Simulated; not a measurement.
# BaFBr: the band gap up the ladder of functionals

The task here is to estimate one member of a computed series from the others.

Code: an electronic-structure code. PAW datasets, plane waves. No spin polarisation. The prototype was imposed, so other structures may be more stable.

### The system as given

The cell was relaxed beforehand with r2SCAN.

The sheet's in-plane cell has a = 4.418 Å, b = 4.418 Å (γ = 120.0°), and its outermost atoms lie 2.68 Å apart along the normal. Around Ba lie 3 F at 2.68 Å and 3 Br at 3.16 Å; around F lie 3 Ba at 2.68 Å; around Br lie 3 Ba at 3.16 Å.

Structure file:

```xyz
3
Lattice="4.4184 0.0000 0.0000 -2.2092 3.8265 0.0000 0.0000 0.0000 30.7217" Properties=species:S:1:pos:R:3 pbc="T T F"
Ba    0.0000    0.0000    9.3463
F     0.0000    2.5510   10.1674
Br    2.2092    1.2755    7.4863
```
Two periodic directions, a and b.

The first run:

input.yaml

```yaml
crystal:
  lattice:
    - [4.4184463242, 0.0, 0.0]
    - [-2.2092231621, 3.8264867621, 0.0]
    - [0.0, 0.0, 30.7216827688]
  atoms:
    - { symbol: Ba, position: [0.0, 0.0, 0.3042248751] }
    - { symbol: F, position: [0.3333333333, 0.6666666667, 0.3309505634] }
    - { symbol: Br, position: [0.6666666667, 0.3333333333, 0.2436826697] }
  periodic: [true, true, false]
kpoints:
  mp_grid: { grid: [6, 6, 1] }
  band_path:
    path:
      - [0, 0, 0]
      - [0.5, 0, 0]
      - [0.3333333333333, 0.3333333333333, 0]
      - [0, 0, 0]
    npoints: 10
hamiltonian:
  xc: pbe
scf:
  occupations: { method: fermi_dirac, width: 0.02 }
  n_extra_bands: 4
output:
  forces: true
  stress: true
  eigenvalues: true
```

Run with:

```bash
> dft run input.yaml --threads 4 --pin off --max-ram 5529MiB --backend cpu --events-out ev --progress --plain --runs-dir out
```

Steps of the session up to this table: PBE bands along the symmetry lines; r2SCAN; Single point with HSE06; PBE+SOC at the same geometry; Single point with PBE0; Single point with LDA; HSE06+SOC; LC-ωPBE at the same geometry; Single point with r2SCAN0.

One of the session's tables, all rows but one given; the rest of the session is left out.

| level | gap (eV) |
| --- | --- |
| PBE | 4.04 |
| r2SCAN | 4.67 |
| HSE06 | 5.00 |
| PBE+SOC | 3.88 |
| PBE0 | 5.65 |
| LDA | 4.11 |
| HSE06+SOC | 4.83 |
| LC-ωPBE | ? |
| r2SCAN0 | 6.02 |

Estimate the missing values for LC-ωPBE.

**Answer.** gap (eV): 8.78. In the column «gap (eV)» it is the highest.

Meshes: PBE 6×6×1, r2SCAN 6×6×1, HSE06 6×6×1, PBE+SOC 6×6×1, PBE0 6×6×1, LDA 6×6×1, HSE06+SOC 6×6×1, LC-ωPBE 6×6×1, r2SCAN0 6×6×1.

PBE+SOC gives the least gap, 3.88 eV, and LC-ωPBE the largest, 8.78 eV. Against HSE06, PBE is short by 0.96 eV, at 81 % of it, and r2SCAN 93 %. PBE0 lies 0.65 eV above HSE06, which differs from it by screening the long-range exchange.

Limits of these values: Warnings in the runs' records: xc potential rough in thin density, stress exchange threshold loose, stress scf threshold loose.

Cost: 9 timed runs behind this (inputs of 3 atoms) took 1.2 s to 4 min of wall time each (median 61 s), on 4 threads of AMD EPYC 9R45 (Zen 5). For example: LDA single point, 1.2 s; PBE band structure, 1.8 s; r2SCAN single point, 3.2 s; HSE06 single point, 62 s; r2SCAN0 single point, 79 s; LC-wPBE single point, 1.9 min. The times give a sense of scale, and aren't a controlled comparison. The hosts were shared, so the times are rough. The program was a development build.
